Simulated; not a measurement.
These are results of DFT PBE, scalar-relativistic, plane waves, PAW, not measurements. Settings: cutoff 420 eV, Γ-centred meshes spaced at most about 0.3 Å⁻¹, and about 0.25 Å⁻¹ or finer for metals (2π included), Gaussian smearing. Spin is collinear in cells that carry moments; the others ran without spin or lost their moments.

Each guess is relaxed in cell and atoms at zero pressure, on a coarse mesh first where it starts far from rest and then on a converged one. The steps can't lower the symmetry of the start, but it can rise. Energies are static (0 K, no zero-point motion).

Two unrelaxed guesses for LiTaBr4:

A.

```yaml
crystal:
  lattice:
    - [4.47613, -4.47613, 0.00000]
    - [4.47613, 4.47613, 0.00000]
    - [0.00000, 0.00000, 4.11464]
  atoms:
    - { symbol: Li, position: [0.50000, 0.50000, 0.50000] }
    - { symbol: Ta, position: [0.00000, 0.00000, 0.00000] }
    - { symbol: Br, position: [0.69500, 0.30500, 0.00000] }
    - { symbol: Br, position: [0.30500, 0.69500, 0.00000] }
    - { symbol: Br, position: [0.80500, 0.80500, 0.50000] }
    - { symbol: Br, position: [0.19500, 0.19500, 0.50000] }
```

B.

```yaml
crystal:
  lattice:
    - [4.23840, 0.00000, 0.00000]
    - [-2.11920, 3.67057, 0.00000]
    - [0.00000, 0.00000, 8.78294]
  atoms:
    - { symbol: Li, position: [0.00000, 0.00000, 0.50000] }
    - { symbol: Ta, position: [0.00000, 0.00000, 0.00000] }
    - { symbol: Br, position: [0.33333, 0.66667, 0.73669] }
    - { symbol: Br, position: [0.33333, 0.66667, 0.26331] }
    - { symbol: Br, position: [0.66667, 0.33333, 0.73669] }
    - { symbol: Br, position: [0.66667, 0.33333, 0.26331] }
```

Question: Where do they end, and which end is lower?

Answer: A ends lower, by 1.31 eV/atom. A: Cmmm at 27.5 Å³/atom → Cmmm at 28.7 Å³/atom; B: P6/mmm at 22.8 Å³/atom → P6/mmm at 24.5 Å³/atom. Counting Br atoms around Li and Ta (those within 1.25 times the shortest such distance or 1.15 times the sum of covalent radii, 1.27 where that leaves under three; a plus sign parts nearer from farther groups; the shortest distance is added where it exceeds 1.18 times the sum of covalent radii), the end of A has Li 4+2, Ta 6 and the end of B has Li 12 from 3.4 Å, Ta 12. End of A. Conventional cell: a = 8.714 Å, b = 9.849 Å, c = 4.017 Å. Li has 4 Br at 2.65 Å and 2 Br at 3.19 Å; around Ta lie 6 Br at 2.62–2.65 Å; Br on a site of symmetry 2mm is surrounded by 1 Ta at 2.62 Å and 2 Li at 2.65 Å; 1 more site not described. End of B. Conventional cell: a = 5.008 Å, c = 6.771 Å. Li is surrounded by 2 Ta at 3.39 Å and 12 Br at 3.43 Å; around Ta lie 12 Br at 3.27 Å and 2 Li at 3.39 Å; around Br lie 3 Br at 2.89 Å, 1 Br at 3.07 Å, 3 Ta at 3.27 Å, 3 Li at 3.43 Å and 1 Br at 3.70 Å.

Ends held by symmetry can be saddle points. No dispersion correction is applied, so the spacing and binding between layers, chains or molecules are poorly described (Cmmm), and this can change margins and order among such cells. Spin–orbit coupling, which can matter for Ta, is left out. Another magnetic order may lie lower.
